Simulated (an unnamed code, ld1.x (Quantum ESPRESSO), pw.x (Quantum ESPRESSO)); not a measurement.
# Equation-of-state test of one PAW potential (zirconium (Zr))

```json
{"Element": "zirconium", "Generator": "ld1.x (Quantum ESPRESSO) 7.5", "Type": "PAW", "Functional": "PBE", "Relativity": "scalar-relativistic", "Frozen core": "[Ar] 3d10", "Valence charge": "12", "Reference configuration": "4s2 4p6 4d2 5s2 5p0", "Partial waves": "4s (bound): rcut 1.55, rcutus 1.85 bohr; 5s (bound): rcut 1.55, rcutus 1.85 bohr; 4p (bound): rcut 2.50, rcutus 2.75 bohr; 5p (bound, empty): rcut 2.50, rcutus 2.75 bohr; 4d (bound): rcut 1.60, rcutus 1.80 bohr; 4d channel at 0.4 Ry: rcut 1.60, rcutus 1.80 bohr", "Local potential": "all-electron potential smoothed inside 2.70 bohr (lloc = -1)", "Core correction": "none", "Augmentation charge": "PSQ, inside the norm-conserving radii"}
```

Atomic tests: cutoffs needed: 30 Ry and 35 Ry (the cutoffs (Ry, on a coarse ladder) from which the occupation-weighted sum of valence levels, in a spherical-Bessel basis at the reference potential, stays within 10 and 1 mRy of its value at 400 Ry); ghost test: no extra level below or beside the all-electron valence levels (s, p, d, f tested) (spherical-Bessel basis up to 400 Ry, 20 bohr box); configuration tests: test run stopped at test 3 of 7 (negative rho).

Crystal test: sc Zr in pw.x 7.5, no spin, 11³ k-points, Fermi–Dirac smearing 0.01 Ry, cutoffs 45/360 Ry. The reference is all-electron LAPW (unnamed code) with the same functional, mesh and smearing; V0 and B0 come from Birch–Murnaghan fits to the pressures at five volumes. Errors are pseudo minus all-electron; Δ is the rms difference of the E(V) curves that follow from these fits, minima aligned, over ±6 % about the mean V0. Mesh and smearing are coarse, so the numbers serve the comparison and aren't converged zero-temperature values; the lattice is a test structure that the element need not adopt.

```tsv
V (Å³/atom)	P all-electron (GPa)	P pseudo (GPa)
23.789	3.03	3.40
24.415	1.13	1.46
25.041	-0.56	-0.28
25.667	-2.07	-1.83
26.293	-3.42	-3.21
```

All-electron: a0 = 2.917 Å (V0 = 24.83 Å³/atom), B0 = 65.9 GPa.

Pseudopotential: mean pressure error (GPa): +0.28; a0 (Å): 2.921; a0 error (%): +0.15; B0 error (%): +1.0; Δ (meV/atom): 1.6. Atomic configuration tests: test run stopped at test 3 of 7 (negative rho).

**Question.** At the middle volume, how do free energy and pressure move when the wave cutoff is lowered (ecutrho held at 360 Ry)?

**Answer.**

```tsv
cutoff (Ry)	shift of F (meV/atom)	shift of P (GPa)
20	+646.9	-12.60
27	+61.6	-2.51
36	+3.8	-0.01
```

The run at the middle volume (56 k-points, 7 iterations) took about 10 s on one core of a shared host (Neoverse-V1, 32 threads, 247 GiB, load 19).
